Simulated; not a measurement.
Structure: a 6-atom cell of HfSnO₄ built on the cubic fluorite structure (relaxed group R-3m), at its r2SCAN minimum. The symmetry is R-3m (No. 166, trigonal); conventional cell a = 3.535 Å, c = 18.014 Å, 10.83 Å³ an atom. Around Sn lie 8 O at 2.18–2.24 Å; around O lie 3 Hf at 2.18 Å and 1 Sn at 2.24 Å; around O lie 3 Sn at 2.18 Å and 1 Hf at 2.24 Å; around Hf lie 8 O at 2.18–2.24 Å.

```
Sn O Hf
1.0
     1.76771    1.02059    6.00466
    -1.76771    1.02059    6.00466
     0.00000   -2.04118    6.00466
Sn O Hf
1 4 1
Direct
  0.00000 0.00000 0.00000
  0.12435 0.12435 0.12435
  0.37548 0.37548 0.37548
  0.62452 0.62452 0.62452
  0.87565 0.87565 0.87565
  0.50000 0.50000 0.50000
```

The questions ask for values computed with an electronic-structure code on this geometry. (Calculated; non-magnetic; the phase may be known or hypothetical.)

**Question.** Is there a gap with r2SCAN, and of what kind?

**Answer.** r2SCAN gives an indirect gap of 2.92 eV, from F to Γ; the least direct gap is 3.40 eV at F.

**Question.** Estimate the gap with PBE on 8×8×8.

**Answer.** With PBE the valence top lies at F and the conduction bottom at Γ, 2.40 eV higher; the smallest vertical gap, at F, is 2.90 eV. The gap differs by -0.52 eV from r2SCAN's.

**Question.** Estimate the gap with PBE+SOC on 8×8×8.

**Answer.** PBE+SOC gives an indirect gap of 2.40 eV, from F to Γ; the least direct gap is 2.91 eV at F. Spin-orbit coupling itself accounts for 0.00 eV. The gap differs by -0.52 eV from r2SCAN's.

**Question.** Estimate the gap with HSE06 on 6×6×6.

**Answer.** With HSE06 the valence top lies at F and the conduction bottom at Γ, 3.84 eV higher; the smallest vertical gap, at F, is 4.43 eV. The gap differs by +0.92 eV from r2SCAN's.

**Question.** Estimate the gap with PBE0 on 6×6×6.

**Answer.** PBE0 gives an indirect gap of 4.56 eV, from F to Γ; the least direct gap is 5.18 eV at F. The gap differs by +1.64 eV from r2SCAN's.

**Question.** What do these levels agree on?

**Answer.** r2SCAN covers 37 % of the step from PBE to HSE06. For gaps to 0.1 eV, spin-orbit coupling (up to 0.01 eV here) can be left out. All these functionals give a gap of the same kind, indirect.

Only the levels marked +SOC include spin-orbit coupling.

Run times: 7 timed runs behind this (inputs of 6 atoms) needed 4.8 s to 1.7 min of wall time each (median 36 s), on 2 threads of AMD EPYC 7R13 (Zen 3), plus one NVIDIA H100 GPU for 3 of the runs. Of these: PBE band structure, 4.8 s on 2 threads; r2SCAN single point, 8.5 s on 2 threads; r2SCAN relaxation, 36 s on 2 threads; PBE relaxation, 38 s on 2 threads; HSE06 single point, 93 s on one NVIDIA H100 GPU, with 2 threads; PBE0 single point, 1.7 min on one NVIDIA H100 GPU, with 2 threads. The times give a sense of scale, and aren't a controlled comparison. The hosts were shared with other jobs. The program was a development build.
